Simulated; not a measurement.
# Calculated electrostatic potentials at the O nuclei for NbPO5

Cell: a COD entry, ions relaxed with PBE at fixed cell.

Space group P4/n:1 (No. 85); a = 6.3957, c = 4.1056 Å.

```csv
site,Wyckoff,site symmetry,x,y,z
Nb,2c,4..,0.5000,0.0000,0.7838
P,2b,-4..,0.5000,0.5000,0.5000
O5,2c,4..,0.5000,0.0000,0.2139
O7,8g,1,0.0326,0.1936,0.2835
```

One atom of each set is listed.

The numbers come from a DFT calculation (r2SCAN, plane waves and PAW, scalar-relativistic, 500 eV cutoff, Γ-centred 4×4×6 k-points, Fermi–Dirac smearing 0.02 eV).

The potential at a nucleus is that of all electrons and the other nuclei. A higher potential binds the core electrons more strongly, so differences between sites of one element are the initial-state part of core-level shifts.

(1) Rank the O sites by the potential at the nucleus, lowest first, and give each against the lowest.
A. O5: 1 Nb at 1.77 Å; also 1 Nb at 2.34 Å
B. O7: 1 P at 1.54 Å, 1 Nb at 1.99 Å, angle 149°

## Answers

(1) A (0.00 V), B (0.44 V).

The largest force is 0.5 eV/Å, so the atoms aren't at the calculated equilibrium and relaxing them would move these values.

Timing: the run behind this (14 atoms in its input) took 39 s of wall time on one thread of Arm Neoverse V2. Launch command: `dft run input.yaml --threads 1 --pin off --max-ram 2560MiB --backend cpu --events-out ev --progress --plain --runs-dir out`. The host was shared, so the time is rough. The program was a development build.
